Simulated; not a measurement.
## Ti-49 nuclear quadrupole resonance in Na2TiSi4H4O13

Cell: a diffraction structure from the COD, ions relaxed with PBE at fixed cell.

```cif
data_Na2TiSi4H4O13
_symmetry_space_group_name_H-M 'P42_12'
_symmetry_Int_Tables_number 90
_cell_length_a 7.3740
_cell_length_b 7.3740
_cell_length_c 10.7090
_cell_angle_alpha 90.000
_cell_angle_beta 90.000
_cell_angle_gamma 90.000
loop_
_atom_site_label
_atom_site_type_symbol
_atom_site_symmetry_multiplicity
_atom_site_Wyckoff_symbol
_atom_site_fract_x
_atom_site_fract_y
_atom_site_fract_z
Na Na 4 d 0.0000 0.0000 0.1653
Ti Ti 2 c 0.0000 0.5000 0.2164
Si Si 8 g 0.3206 0.2429 0.3537
H H 8 g 0.1286 0.2811 0.0120
O23 O 8 g 0.2468 0.0386 0.3236
O31 O 8 g 0.2311 0.3879 0.2607
O39 O 2 c 0.0000 0.5000 0.0546
O41 O 4 f 0.2872 0.2872 0.5000
O45 O 4 e 0.1501 0.1501 0.0000
```

One atom of each set is listed.

The numbers come from a DFT calculation (r2SCAN, plane waves and PAW, scalar-relativistic, 500 eV cutoff, Γ-centred 3×3×2 k-points, Fermi–Dirac smearing 0.02 eV).

Ti-49: I = 7/2, Q = 247.0 mb (year-2017 value). Static lattice, zero field.

Task: Predict the zero-field Ti-49 lines of each site.

Result: For I = 7/2 and η = 0 the lines are |C_Q|/14 times 1, 2 and 3; η shifts the lowest up most.

```tsv
site	atoms	V_zz (10²¹ V/m²)	C_Q (MHz)	η	line frequencies (MHz)
Ti	2	2.48	14.8	0.00	1.06, 2.12, 3.18
```

Task: And for ⁴⁷Ti (I = 5/2, Q = 302.0 mb) on Ti?

Result: C_Q scales with Q to 18.1 MHz, with lines at 2.72, 5.44 MHz.

An axis of threefold or higher order runs through Ti, so V_zz lies along it and η is zero.

The largest force is 0.4 eV/Å, so the atoms aren't at the calculated equilibrium and relaxing them would move these values. The entry's hydrogen positions were far off; the other atoms hardly move on relaxation.

Time and hardware: the run behind this (48 atoms in its input) took 2.8 min of wall time on one thread of Arm Neoverse V2. The command was `dft run input.yaml --threads 1 --pin off --max-ram 3072MiB --backend cpu --events-out ev --progress --plain --runs-dir out`. The host was shared with other jobs. The program was a development build.
